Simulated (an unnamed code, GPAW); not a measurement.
## A script for AsP (GLLB-SC)

These are simulated results from GPAW 26.7.0, not measurements. The cell was built from a prototype and was relaxed with r2SCAN in plane waves (unnamed code). It may be hypothetical. It is a single sheet, repeated along a and b, with vacuum along c. All runs are without spin polarisation.

In-plane lattice: a = 4.702 Å, b = 3.472 Å, γ = 90.0°; thickness between the outer nuclei 2.34 Å. Around P lie 1 P at 2.22 Å and 2 As at 2.35 Å; around As lie 2 P at 2.35 Å and 1 As at 2.50 Å.

GLLB-SC is a model potential. Its fundamental gap is the Kohn-Sham gap plus a derivative discontinuity, which the script evaluates at the band edges among the listed k points. Its total energy isn't variational and serves nothing here.

Input script:

```python
import json
from ase import Atoms
from gpaw import GPAW, PW, FermiDirac

atoms = Atoms(['P', 'As', 'As', 'P'],
              cell=[[4.70226236, 0.0, 0.0], [0.0, 3.47161018, 0.0], [0.0, 0.0, 28.0432856]],
              scaled_positions=[[0.069790487, 0.0, 0.376482898], [0.405004436, 0.5, 0.380452661], [0.594995564, 0.5, 0.297071373], [0.930209513, 0.0, 0.301041137]],
              pbc=True)
calc = GPAW(mode=PW(400), xc='GLLBSC', kpts={'size': (4, 6, 1), 'gamma': True},
            occupations=FermiDirac(0.02), maxiter=100, legacy_gpaw=True, txt='gpaw.txt')
atoms.calc = calc
res = {'energy': atoms.get_potential_energy(force_consistent=True)}
res['electrons'] = calc.get_number_of_electrons()
res['k'] = calc.get_ibz_k_points().tolist()
res['levels'] = [calc.get_eigenvalues(kpt=i).tolist() for i in range(len(res['k']))]
points = [[0.0, 0.0, 0.0], [0.5, 0.0, 0.0], [0.5, 0.5, 0.0], [0.0, 0.5, 0.0]]
bands = calc.fixed_density(kpts=points, symmetry='off', nbands=round(res['electrons']) // 2 + 6, convergence={'bands': -2}, txt='bands.txt')
res['points'] = [bands.get_eigenvalues(kpt=i).tolist() for i in range(len(points))]
homo, lumo = bands.get_homo_lumo()
potential = calc.hamiltonian.xc.response.calculate_discontinuity_potential(homo, lumo)
res['discontinuity'] = bands.hamiltonian.xc.response.calculate_discontinuity(potential)
json.dump(res, open('results.json', 'w'))
print('free energy (eV):', round(res['energy'], 5))
```

Command: `python run.py`.

The log gpaw.txt, trimmed of paths, versions and times, then the last line on the terminal. An iter line gives the energy in eV and the logarithms of the changes of orbitals (plane waves alone) and density (c: converged):

```
___ ___ ___ _ _ _
 |   |   |_  | | | |

 | | | | | . | | | |

 |__ |  _|___|_____|  26.7.0
 |___|_|

Input parameters:
  kpts: {gamma: True,
         size: (4, 6, 1)}
  maxiter: 100
  mode: {ecut: 400.0,
         name: pw}
  occupations: {fixmagmom: False,
                name: fermi-dirac,
                width: 0.02}
  xc: GLLBSC

System changes: positions, numbers, cell, pbc, initial_charges, initial_magmoms

Initialize ...

species:
  P:
    name:    Phosphorus
    Z:       15.0
    valence: 5
    core:    10
    charge:  0.0  # [|e|]
    compensation charges:
      type: gauss
      rc: 0.30  # [Å]
      lmax: 2
    cutoffs:
      filter: 1.69  # [Å]
      core: 1.81  # [Å]
    projectors
    | kind |    occ | energy [eV] | rcut [Å] |

    |------|--------|-------------|----------|

    |   3s |  2.000 |     -16.108 |    0.953 |

    |   3p |  3.000 |      -7.835 |    0.953 |

    |    s |        |      11.103 |    0.953 |

    |    p |        |      19.376 |    0.953 |

    |    d |        |       0.000 |    0.953 |

    Using partial waves for P as LCAO basis

  As:
    name:    Arsenic
    Z:       33.0
    valence: 5
    core:    28
    charge:  0.0  # [|e|]
    compensation charges:
      type: gauss
      rc: 0.33  # [Å]
      lmax: 2
    cutoffs:
      filter: 1.87  # [Å]
      core: 2.96  # [Å]
    projectors
    | kind |    occ | energy [eV] | rcut [Å] |

    |------|--------|-------------|----------|

    |   4s |  2.000 |     -16.478 |    1.058 |

    |   4p |  3.000 |      -7.456 |    1.058 |

    |    s |        |      10.734 |    1.058 |

    |    p |        |      19.755 |    1.058 |

    |    d |        |       0.000 |    1.058 |

    Using partial waves for As as LCAO basis

Reference energy: -141490.479982  # eV

Spin-paired calculation

Convergence criteria:
 Maximum [total energy] change in last 3 cyles: 0.0005 eV / valence electron
 Maximum integral of absolute [dens]ity change: 0.0001 electrons / valence electron
 Maximum integral of absolute [eigenst]ate change: 4e-08 eV^2 / valence electron
 Maximum number of scf [iter]ations: 100
 (Square brackets indicate name in SCF output, whereas a 'c' in
 the SCF output indicates the quantity has converged.)

Symmetries present (total): 2

  ( 1  0  0)  ( 1  0  0)
  ( 0  1  0)  ( 0 -1  0)
  ( 0  0  1)  ( 0  0  1)

24 k-points: 4 x 6 x 1 Monkhorst-Pack grid + [1/8,1/12,0.000000]
12 k-points in the irreducible part of the Brillouin zone
       k-points in crystal coordinates                weights
   0:     0.00000000    0.00000000    0.00000000          1/24
   1:     0.00000000    0.16666667    0.00000000          2/24
   2:     0.00000000    0.33333333    0.00000000          2/24
   3:     0.00000000    0.50000000    0.00000000          1/24
   4:     0.25000000    0.00000000    0.00000000          2/24
   5:     0.25000000    0.16666667    0.00000000          4/24
   6:     0.25000000    0.33333333    0.00000000          4/24
   7:     0.25000000    0.50000000    0.00000000          2/24
   8:     0.50000000    0.00000000    0.00000000          1/24
   9:     0.50000000    0.16666667    0.00000000          2/24
          ...
  11:     0.50000000    0.50000000    0.00000000          1/24

Wave functions: Plane wave expansion
  Cutoff energy: 400.000 eV
  Number of coefficients (min, max): 8283, 8371
  Pulay-stress correction: 0.000000 eV/Ang^3 (de/decut=0.000000)
  Using FFTW library
  ScaLapack parameters: grid=1x1, blocksize=None
  Wavefunction extrapolation:
    Improved wavefunction reuse through dual PAW basis

Occupation numbers: Fermi-Dirac:
  width: 0.0200  # eV

Eigensolver
   Davidson(niter=2)

Densities:
  Coarse grid: 24*18*135 grid
  Fine grid: 48*36*270 grid
  Total Charge: 0.000000

Density mixing:
  Method: separate
  Backend: msr1
  Linear mixing parameter: 0.05
  old densities: 10
  Width of damping distribution: 1.1
  Damping of long wavelength oscillations: 20

Hamiltonian:
  XC and Coulomb potentials evaluated on a 48*36*270 grid
  Using the GLLBSC Exchange-Correlation functional
  External potential:
    NoExternalPotential

XC parameters: GLLBSC functional being used consists of
  -----------------------------------------------------------------------
  | Weight | Module     | Description                                   |

  -----------------------------------------------------------------------
  |  1.000 | SCREENING  | GGA_X_PBE_SOL with 2 nearest neighbor stencil |

  |  1.000 | RESPONSE   | eps=0.0500 eV                                 |

  |  1.000 | XC         | GGA_C_PBE_SOL with 2 nearest neighbor stencil |

  -----------------------------------------------------------------------

Total number of cores used: 1

Number of atoms: 4
Number of atomic orbitals: 16
Number of bands in calculation: 16
Number of valence electrons: 20
Bands to converge: occupied

... initialized

Initializing position-dependent things.

Density initialized from atomic densities
Creating initial wave functions:
  16 bands from LCAO basis set

   .-----------.
  /|           |

 * |           |

 | |           |

 | |           |

 | |           |

 | |           |

 | |           |

 | |           |

 | |           |

 | |           |

 | |           |

 | |           |

 | |           |

 | |           |

 | |           |

 | |           |

 | |           |

 | |           |

 | |           |

 | |           |

 | |           |

 | |   As      |

 |P|           |

 | |           |

 | |     As    |

 | |        P  |

 | |           |

 | |           |

 | |           |

 | |           |

 | |           |

 | |           |

 | |           |

 | .-----------.
 |/           /
 *-----------*
Positions:
   0 P      0.328173    0.000000   10.557817    ( 0.0000,  0.0000,  0.0000)
   1 As     1.904437    1.735805   10.669143    ( 0.0000,  0.0000,  0.0000)
   2 As     2.797825    1.735805    8.330857    ( 0.0000,  0.0000,  0.0000)
   3 P      4.374089    0.000000    8.442183    ( 0.0000,  0.0000,  0.0000)

Unit cell:
           periodic     x           y           z      points  spacing
  1. axis:    yes    4.702262    0.000000    0.000000    24     0.1959
  2. axis:    yes    0.000000    3.471610    0.000000    18     0.1929
  3. axis:    yes    0.000000    0.000000   28.043286   135     0.2077

  Lengths:   4.702262   3.471610  28.043286
  Angles:   90.000000  90.000000  90.000000

Effective grid spacing dv^(1/3) = 0.1987

iter:   1   -20.662353
iter:   2   -21.853447   -0.97  -1.01
iter:   3   -21.195975   -1.70  -0.92
iter:   4   -21.244096   -1.60  -1.29
iter:   5   -21.180517   -2.58  -1.21
iter:   6   -21.065919   -2.31  -1.07
iter:   7   -21.075729   -3.00  -1.42
iter:   8   -21.136394   -2.71  -1.57
iter:   9   -21.140472   -3.54  -2.47
iter:  10   -21.145755c  -3.98  -2.68
iter:  11   -21.150156c  -4.30  -2.98
iter:  12   -21.140665c  -4.72  -2.90
iter:  13   -21.140621c  -5.48  -3.72
iter:  14   -21.140017c  -5.88  -3.81
iter:  15   -21.140521c  -6.31  -3.82
iter:  16   -21.140303c  -6.74  -4.37c
iter:  17   -21.140328c  -7.11  -4.56c
iter:  18   -21.140315c  -7.45c -5.03c

Converged after 18 iterations.

Energy contributions relative to reference atoms: (reference = -141490.479982)

Kinetic:        +75.692661
Potential:      -72.107667
External:        +0.000000
XC:             -25.079826
Entropy (-ST):   -0.000000
Local:           +0.354517
SIC:             +0.000000
--------------------------
Free energy:    -21.140315
Extrapolated:   -21.140315

GLLBSC response reference energy: -3.76564 eV (from HOMO)

Showing only first 2 kpts
 Kpt  Band  Eigenvalues  Occupancy
  0     8     -4.94975    2.00000
  0     9     -3.76573    2.00000
  0    10     -2.51563    0.00000
  0    11     -1.64333    0.00000

  1     8     -5.07968    2.00000
  1     9     -3.94824    2.00000
  1    10     -2.23915    0.00000
  1    11     -1.50655    0.00000

Fermi level: -2.93682

Gap: 1.250 eV
Transition (v -> c):
  (s=0, k=0, n=9, [0.00, 0.00, 0.00]) -> (s=0, k=0, n=10, [0.00, 0.00, 0.00])
No difference between direct/indirect transitions

free energy (eV): -21.14031
```

The gap in the log is over the mesh alone; results.json adds the listed points. GLLB-SC gives a gap of 1.82 eV (1.250 eV Kohn-Sham over the listed points plus 0.570 eV discontinuity). On the same cell, plane-wave PBE (unnamed code, 6×8×1 k points and the special points) gives a gap of 0.96 eV and r2SCAN a gap of 1.15 eV; on shared hosts these took about 18 and 55 core-seconds on the 4-atom cell. Semilocal gaps usually lie below measured ones.

The runs are scalar-relativistic, without spin-orbit coupling.
